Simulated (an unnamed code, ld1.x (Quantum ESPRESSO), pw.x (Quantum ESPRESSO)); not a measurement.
# Mg (Z = 12): does the RRKJ potential hold in the solid?

```
Element                 : magnesium
Generator               : ld1.x (Quantum ESPRESSO) 7.5
Type                    : norm-conserving RRKJ (Kleinman–Bylander form)
Functional              : PBEsol
Relativity              : scalar-relativistic
Frozen core             : [Ne]
Valence charge          : 2
Reference configuration : 3s2 3p0
Partial waves           : 3s (bound): rc 2.20 bohr; 3p (bound, empty): rc 3.95 bohr; 3d channel at 0.1 Ry: rc 3.15 bohr
Local potential         : all-electron potential smoothed inside 1.85 bohr (lloc = -1)
Core correction         : a·sin(br)/r model core inside 1.95 bohr
rho0                    : 0.001
```

Crystal test: fcc Mg in pw.x 7.5, no spin, 13³ k-points, Fermi–Dirac smearing 0.01 Ry, cutoffs 50/200 Ry. The lattice is a test structure that the element need not adopt, and mesh and smearing are coarse.

pw.x input:

```
&control
  calculation='scf', prefix='x', pseudo_dir='./', outdir='./tmp', tstress=.true., disk_io='low'
/
&system
  ibrav=0, nat=1, ntyp=1, ecutwfc=50, ecutrho=200, nbnd=8,
  occupations='smearing', smearing='fd', degauss=0.01
/
&electrons
  conv_thr=1e-09, mixing_beta=0.4, electron_maxstep=70
/
ATOMIC_SPECIES
Mg 1.0 Mg.UPF
CELL_PARAMETERS angstrom
  0.00000000 2.24827852 2.24827852
  2.24827852 0.00000000 2.24827852
  2.24827852 2.24827852 0.00000000
ATOMIC_POSITIONS crystal
Mg 0.0000 0.0000 0.0000
K_POINTS automatic
13 13 13 0 0 0
```

```bash
pw.x < Mg.scf.in > Mg.scf.out
```

Problem. How does the run end?

Solution. It converges; the pressure is -0.47 GPa against -0.03 GPa from all-electron LAPW. The largest radius (3.95 bohr) exceeds half the bond length (3.00 bohr), so the spheres overlap, which is one possible source of error among others. The log shows:

```
Message from routine setup:
     using ibrav=0 with symmetry is DISCOURAGED, use correct ibrav instead
     lattice parameter (alat)  =       6.0085  a.u.
     unit-cell volume          =     153.3829 (a.u.)^3
     number of electrons       =         2.00
     number of Kohn-Sham states=            8
     kinetic-energy cutoff     =      50.0000  Ry
     charge density cutoff     =     200.0000  Ry
     scf convergence threshold =      1.0E-09
     Exchange-correlation= PBESOL
     number of k points=    84  Fermi-Dirac smearing, width (Ry)=  0.0100
     iteration #  1     ecut=    50.00 Ry     beta= 0.40
     total energy              =      -1.97072667 Ry
     estimated scf accuracy    <       0.00385478 Ry
     iteration #  2     ecut=    50.00 Ry     beta= 0.40
     total energy              =      -1.97040324 Ry
     estimated scf accuracy    <       0.00132238 Ry
     iteration #  3     ecut=    50.00 Ry     beta= 0.40
     total energy              =      -1.97041784 Ry
     estimated scf accuracy    <       0.00000109 Ry
     iteration #  4     ecut=    50.00 Ry     beta= 0.40
     total energy              =      -1.97041796 Ry
     estimated scf accuracy    <       0.00000003 Ry
     iteration #  5     ecut=    50.00 Ry     beta= 0.40
     the Fermi energy is     3.6137 ev
!    total energy              =      -1.97041797 Ry
     estimated scf accuracy    <          8.6E-11 Ry
     smearing contrib. (-TS)   =      -0.00200205 Ry
     The total energy is F=E-TS. E is the sum of the following terms:
     one-electron contribution =       1.28284183 Ry
     hartree contribution      =       0.00485581 Ry
     xc contribution           =      -1.09783599 Ry
     ewald contribution        =      -2.15827756 Ry
     convergence has been achieved in   5 iterations
          total   stress  (Ry/bohr**3)                   (kbar)     P=       -4.65
```

Run time: one of the runs behind this took 1 s on one thread of Arm Neoverse V2. The host was shared, so the time is rough.
